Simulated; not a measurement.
# Relaxing TeRh

The calculation used an electronic-structure code, DFT PBE, scalar-relativistic, plane waves, PAW. Cutoff 420 eV, Γ-centred k mesh, Gaussian smearing, no spin polarisation in the final step.

The start puts TeRh on the caesium chloride structure type (Pm-3m, No. 221), with Te in place of Cs, Rh in place of Cl, at a guessed volume.

```
CELL_PARAMETERS angstrom
3.40788 0.00000 0.00000
0.00000 3.40788 0.00000
0.00000 0.00000 3.40788
ATOMIC_POSITIONS crystal
Te 0.00000 0.00000 0.00000
Rh 0.50000 0.50000 0.50000
```

Steps on the 6×6×6 mesh (2 atoms). 5 of 5 steps are shown, and the free energy counts from the last. Trial steps that were taken back and renewals of the plane-wave basis can be among the rows.

| step | ΔF (meV/atom) | V (Å³/atom) | P (GPa) |
| --- | --- | --- | --- |
| 1 | 18.0 | 19.79 | -5.53 |
| 2 | 40.7 | 17.50 | 11.14 |
| 3 | 0.2 | 18.97 | -1.08 |
| 4 | -0.4 | 18.78 | 0.14 |
| 5 | 0.0 | 18.78 | 0.15 |

A final relaxation ran on a 16×16×16 mesh. The relaxed crystal, Pm-3m (No. 221):

Space group Pm-3m (No. 221). a = 3.353 Å, b = 3.353 Å, c = 3.353 Å, α = 90.00°, β = 90.00°, γ = 90.00°
```tsv
atom	site	symmetry	x	y	z
Te	1a	m-3m	0.0000	0.0000	0.0000
Rh	1b	m-3m	0.5000	0.5000	0.5000
```

```json
{"Volume per atom": "18.85 Å³", "Density": "10.16 g/cm³", "Energy over the elements": "0.03 eV/atom", "Gap on the 16×16×16 mesh": "0 eV (a metal)"}
```

Formation energies are uncorrected and refer to the elements' standard structures at the same level.

The final run used a 16×16×16 mesh on its 2-atom cell and 0.10 eV smearing. For metals, differences of a few meV/atom aren't resolved. Spin–orbit coupling is left out.

Symmetry constrained the relaxation, so the result can be a saddle point.

Cost: 5 timed runs behind this took 0.93 to 24 s of wall time each (median 5.1 s), on 1 to 4 threads of Arm Neoverse V2 (where recorded). For example: PBE single point, 0.93 s on one thread; PBE cell relaxation (2 runs), 5.1 to 24 s each on one thread. Launch command of the longest: `dft run input.yaml --threads 1 --pin off --max-ram 2560MiB --backend cpu --events-out ev --progress --plain --runs-dir out`. This isn't a like-for-like benchmark. Some hosts were shared, so the times are rough. The program was a development build.
